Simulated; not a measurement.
This is a single-point calculation with the program on Mg2Sn in the antifluorite structure; the level of theory is r2SCAN. The cell was relaxed with r2SCAN and then strained (uniaxial +3.0 % along z, other directions held), with the atoms relaxed again with r2SCAN; k points keep the names of the unstrained zone.

Input (YAML):
```yaml
crystal:
  lattice:
    - [0.0, 3.3799352821, 3.4813333405]
    - [3.3799352821, 0.0, 3.4813333405]
    - [3.3799352821, 3.3799352821, 0.0]
  atoms:
    - { symbol: Sn, position: [0.0, 0.0, 0.0] }
    - { symbol: Mg, position: [0.25, 0.25, 0.25] }
    - { symbol: Mg, position: [0.75, 0.75, 0.75] }
kpoints:
  mp_grid: { grid: [6, 6, 6] }
  band_path:
    path:
      - [0.0, 0.0, 0.0]
      - [0.5, 0.0, 0.5]
      - [0.625, 0.25, 0.625]
      - [0.375, 0.375, 0.75]
      - [0.5, 0.5, 0.5]
      - [0.5, 0.25, 0.75]
      - [0.0, 0.5, 0.5]
    npoints: 1
hamiltonian:
  xc: r2scan
scf:
  occupations: { method: fermi_dirac, width: 0.02 }
  n_extra_bands: 4
output:
  forces: true
  stress: true
  eigenvalues: true
  write_density: true
  write_potential: true
  elf: true
  volumetric_format: npy
```

Run as `dft run input.yaml --threads 2 --pin off --max-ram 29491MiB --backend cpu --events-out ev --progress --plain --runs-dir out`. Wall time 3.7 s on 2 threads of AMD EPYC 7R13 Processor (Zen 3), on a shared host; peak host memory 0.71 GiB.

Abridged output:
```
scf.n_extra_bands = 4 over 17 filled bands (N_el = 34.0): the run solves 21 bands
Pseudopotential: Sn, paw, valence charge 14, recommended cutoff 500 eV (meta_gga)
Pseudopotential: Mg, paw, valence charge 10, recommended cutoff 500 eV (meta_gga)
Functional definition: r2SCAN
Crystal: 3 atoms, lattice volume = 79.541 Å³
Basis set: ecut = 500 eV, 2029 PW (Γ)
Symmetry: 16 space group operations
Space group: I4/mmm (ITA 139)
k-points: 30 of 216
NSCF: frozen V_eff on 7 k-points
SCF converged after 6 iterations
Free energy (F): -9892.197759 eV
Internal energy: -9892.197244 eV  (E = F + TS)
E sigma→0 (E₀):  -9892.197502 eV
Entropy (-TS):   -0.000515 eV (-0.172 meV/atom)
Fermi energy:    6.709511 eV
--- Stress (GPa, compression-positive) ---
       -0.694975       0.000000       0.000000
        0.000000      -0.694975       0.000000
        0.000000       0.000000      -2.386043
  P = ⅓ Tr σ = -1.2587 GPa (-12.587 kbar)
--- Band table (eV; the first three rows and the last of 30) ---
  k-point 0: bands = […, -14.7956, -14.7883, -2.6860, 6.5718, 6.7101, 6.7101, 8.4916, 8.9652, 8.9652, 9.1455]
  k-point 1: bands = […, -14.7954, -14.7882, -2.4568, 4.8395, 6.2993, 6.4215, 8.3555, 9.4303, 9.4978, 10.4692]
  k-point 2: bands = […, -14.7948, -14.7881, -1.8536, 2.7774, 5.8689, 6.0466, 7.8354, 9.3206, 9.4356, 11.4664]
  k-point 29: bands = […, -14.7974, -14.7853, -0.9253, 1.8927, 4.6151, 4.6151, 7.0096, 7.2011, 14.4664, 14.4664]
```

The rows of the band table are 0: (0, 0, 0) = Γ, 1: (0, 0, 1/6), 2: (0, 0, 1/3), 29: (-1/2, -1/2, 0) = X.

Levels at the listed points, from bands.tsv (eV from the Fermi energy, bands near the gap, counted from 0):
```tsv
# k_distance	band_12	band_13	band_14	band_15	band_16	band_17	band_18	band_19	band_20
# fermi_ev = 6.709511
# [0, 0, 0] at k_distance = 0.000000
# [0.5, 0, 0.5] at k_distance = 0.929483
# [0.625, 0.25, 0.625] at k_distance = 1.253355
# [0.375, 0.375, 0.75] at k_distance = 1.819815
# [0.5, 0.5, 0.5] at k_distance = 2.378007
# [0.5, 0.25, 0.75] at k_distance = 3.025750
# [0, 0.5, 0.5] at k_distance = 4.064944
# levels_relative_to = fermi_ev
0.000	-21.498	-9.396	-0.138	0.001	0.001	1.782	2.256	2.256	2.436
0.929	-21.498	-7.561	-4.603	-2.279	-2.210	-0.001	0.349	7.317	7.752
1.253	-21.498	-7.603	-4.185	-3.627	-1.914	0.551	2.760	5.500	5.599
1.820	-21.496	-7.641	-4.388	-3.563	-1.756	0.777	3.069	5.609	5.940
2.378	-21.497	-8.106	-4.898	-1.004	-0.801	0.942	2.378	2.496	4.444
3.026	-21.497	-7.564	-3.972	-3.759	-2.741	2.956	3.205	3.485	3.732
4.065	-21.498	-7.561	-4.603	-2.279	-2.210	-0.001	0.349	7.317	7.752
```
In order the rows are Γ, X, U, K, L, W, X.

Planar averages along the third cell vector, from rho_z.tsv and v_z.tsv (valence density with its augmentation; electrostatic potential energy of an electron, of which only differences have a meaning):
```
z (Å)  ρ (e/Å³)  v_es (eV)
 0.00     0.713       5.01
 0.13     0.683       4.84
 0.27     0.605       4.36
 0.40     0.508       3.61
 0.66     0.420       1.82
 0.80     0.486       1.15
 0.93     0.605       0.83
 1.06     0.715       0.93
 1.19     0.750       1.38
 1.33     0.678       2.08
 1.46     0.524       2.94
 1.59     0.348       3.92
 1.86     0.122       5.79
 1.99     0.084       6.45
 2.12     0.071       6.87
 2.26     0.066       7.08
 2.39     0.064       7.14
 2.52     0.066       7.08
 2.66     0.071       6.87
 2.79     0.084       6.45
 3.05     0.206       4.91
 3.19     0.348       3.92
 3.32     0.524       2.94
 3.45     0.678       2.08
 3.58     0.750       1.38
 3.72     0.715       0.93
 3.85     0.605       0.83
 3.98     0.486       1.15
 4.25     0.433       2.71
 4.38     0.508       3.61
 4.51     0.605       4.36
 4.65     0.683       4.84
```

With r2SCAN the valence top at Γ and the conduction bottom at X reach the same energy, so the least gap is zero; the least direct gap is 1.74 eV. The gap is the least over the mesh and the extra points. With the atoms held, the mean pressure is -1.26 GPa (compression positive).

Spin-unpolarised throughout; all numbers are computed.

Spin-orbit coupling is left out.
